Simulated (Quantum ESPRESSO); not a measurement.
TaSe2:

```
CELL_PARAMETERS angstrom
0.00000 3.18769 3.18769
3.18769 0.00000 3.18769
3.18769 3.18769 0.00000
ATOMIC_POSITIONS crystal
Ta 0.00000 0.00000 0.00000
Se 0.25000 0.25000 0.25000
Se 0.75000 0.75000 0.75000
```

Measurements of this composition are mostly on another form, of space group No. 194.

Base run:

```yaml
Program: Quantum ESPRESSO 7.5
Functional: revPBE
Potentials_or_basis: PseudoDojo 0.4.1 SR PBE standard
Cutoff: 1170 eV
Density_cutoff: 4680 eV
k_mesh: 5 × 5 × 5
Occupations: gaussian, width 0.05 eV
Spin: collinear spin, ferromagnetic start
Starting_moments: "[1.0, 0.0, 0.0] μB"
Hubbard_terms: Ta d U = 3 eV
```

Its results: band gap on the k mesh none (metal or under the smearing width); pressure 4.7 GPa; net moment 1.67 μB per cell; site moments Ta +1.26; Se -0.12 μB.

Problem. After a change of settings the same cell gave: band gap on the k mesh none (metal or under the smearing width); pressure 2.8 GPa; net moment 1.67 μB per cell; site moments Ta +1.24; Se -0.11 μB. Which change was it?
A. functional from revPBE to PBEsol
B. functional from revPBE to RPBE
C. functional from revPBE to PBE
D. functional from revPBE to LDA

Solution. C.

PBE binds more tightly than revPBE, so the same cell stands under less pressure.

Caveats: the potentials were made for another functional, which shifts forces and pressure (some runs).

Timing: 6 timed runs behind this (inputs of 3 atoms) needed 59 to 98 s of wall time each (median 68 s), on 2 MPI ranks of Arm Neoverse V1. For example: LDA+U single point, 59 s; RPBE+U single point, 61 s; revPBE+U single point, 67 s; PBEsol+U single point, 69 s; PBE+U single point, 89 s. The times give a sense of scale, and aren't a controlled comparison. The hosts were shared, so the times are rough.
